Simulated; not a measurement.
# Te started on an O site in α-quartz SiO2, 72 atoms, charge 0

All numbers come from an electronic-structure code (PAW, plane waves, no spin–orbit coupling) at the single k point (¼, ¼, ¼) without its symmetry partners. The atoms were relaxed with PBEsol in a fixed cell; other functionals are single points on those atoms unless said otherwise. The valence top and gap of the host come from its small cell on a dense mesh, with the band extrema sought between the mesh points, lined up by the mean potential, PBEsol gap 5.72 eV, HSE06 gap 7.67 eV, r²SCAN gap 6.49 eV.

Relaxed structure:

```
Si O Te
1.0
     9.90164    0.00000    0.00000
    -4.95082    8.57507    0.00000
     0.00000    0.00000   10.88588
Si O Te
24 47 1
Direct
  0.23539 0.98879 0.16130
  0.23145 0.00672 0.67307
  0.24404 0.49757 0.17105
  0.21288 0.51206 0.67509
  0.71638 0.99252 0.16128
  0.75651 0.01546 0.67085
  0.74085 0.48739 0.15587
  0.74074 0.50668 0.66061
  0.98901 0.22423 0.32817
  0.01533 0.24664 0.84723
  0.99429 0.73066 0.32630
  0.99724 0.73087 0.83741
  0.51015 0.21448 0.31682
  0.51341 0.24322 0.82978
  0.49306 0.74914 0.34117
  0.50521 0.73408 0.82477
  0.28398 0.26952 0.00439
  0.21558 0.25219 0.51451
  0.26393 0.75392 0.99743
  0.25227 0.77282 0.50359
  0.76791 0.26005 0.99824
  0.76536 0.26338 0.49687
  0.75042 0.74748 0.99971
  0.77510 0.78240 0.49919
  0.21508 0.12835 0.10396
  0.18266 0.13151 0.62562
  0.20767 0.62117 0.10280
  0.19051 0.65064 0.61800
  0.68412 0.12284 0.10009
  0.72071 0.14414 0.61157
  0.69464 0.61235 0.10404
  0.72573 0.65244 0.60721
  0.36056 0.05204 0.27398
  0.37717 0.08395 0.76807
  0.36325 0.58455 0.28335
  0.37906 0.58513 0.74601
  0.85405 0.06987 0.26227
  0.89493 0.09327 0.77118
  0.85905 0.56478 0.27163
  0.87319 0.57418 0.76690
  0.44477 0.29456 0.94492
  0.41704 0.79886 0.45182
  0.42179 0.78133 0.93109
  0.92423 0.29853 0.42870
  0.92900 0.26457 0.96611
  0.92542 0.79943 0.42771
  0.91669 0.78275 0.94371
  0.09535 0.16815 0.40156
  0.15943 0.22616 0.89327
  0.12646 0.70518 0.39227
  0.12646 0.69670 0.89682
  0.63145 0.17925 0.39133
  0.65232 0.21557 0.88049
  0.63864 0.73950 0.39874
  0.62371 0.68727 0.88890
  0.08425 0.35584 0.22549
  0.07304 0.40485 0.76827
  0.06881 0.85435 0.21396
  0.07820 0.87237 0.74010
  0.58877 0.32530 0.19682
  0.58088 0.38041 0.72784
  0.55458 0.87272 0.22901
  0.59794 0.88130 0.73342
  0.31832 0.42930 0.07250
  0.20269 0.39953 0.56427
  0.29821 0.91849 0.05589
  0.27792 0.93763 0.55509
  0.81774 0.43368 0.04838
  0.79332 0.42786 0.55254
  0.76486 0.90390 0.05986
  0.81679 0.94582 0.56286
  0.47734 0.39405 0.44314
```

Chemical potentials μ are those of reference phases of the elements at zero temperature by the same functional (the usual solids, diamond for C, grey Sn, and the molecules H2, N2, O2, F2, Cl2, Br2 and S8).

```tsv
functional	E(defect) − E(host) − Σ nμ + q·E_VBM (eV)	monopole (eV)	alignment (eV)	formation energy at E_F = VBM (eV)	moment (μB)	wall time, shared host
PBEsol	6.61	0.00	0.00	6.61	0 (no spin)	36 s on NVIDIA H100 (relaxation)
HSE06	6.87	0.00	0.00	6.87	0 (no spin)	48 s on NVIDIA H100
r²SCAN	6.90	0.00	0.00	6.90	0 (no spin)	9.7 s on NVIDIA H100
```

HSE06 one-electron levels near the gap (the ten most localised at most), from the host's valence top:

| level (eV) | spin | filling | atoms sharing it | element of the atom with most weight |
| --- | --- | --- | --- | --- |
| -0.11 | both | 2.00 | 31.9 | spread |
| -0.07 | both | 2.00 | 38.1 | spread |
| -0.06 | both | 2.00 | 32.1 | spread |
| -0.01 | both | 2.00 | 29.3 | spread |
| 0.01 | both | 2.00 | 37.1 | spread |
| 0.05 | both | 2.00 | 35.4 | spread |
| 0.07 | both | 2.00 | 34.8 | spread |
| 1.02 | both | 2.00 | 6.7 | Te |
| 1.72 | both | 2.00 | 3.7 | Te |
| 3.13 | both | 2.00 | 2.2 | Te |

r²SCAN one-electron levels near the gap (the ten most localised at most), from the host's valence top:

```
level (eV)  spin  filling  atoms sharing it  element of the atom with most weight
     -0.18  both     2.00              31.9                                spread
     -0.16  both     2.00              32.3                                spread
     -0.09  both     2.00              32.4                                spread
     -0.05  both     2.00              32.8                                spread
      0.00  both     2.00              29.5                                spread
      0.05  both     2.00              35.0                                spread
      0.08  both     2.00              34.4                                spread
      0.74  both     2.00               7.5                                    Te
      1.33  both     2.00               4.1                                    Te
      2.69  both     2.00               2.3                                    Te
```

All elements are taken at their own reference at once; growth conditions shift these energies, within the limits that competing phases set.

One k point and a cell of this size can leave errors of several tenths of an eV in such numbers.
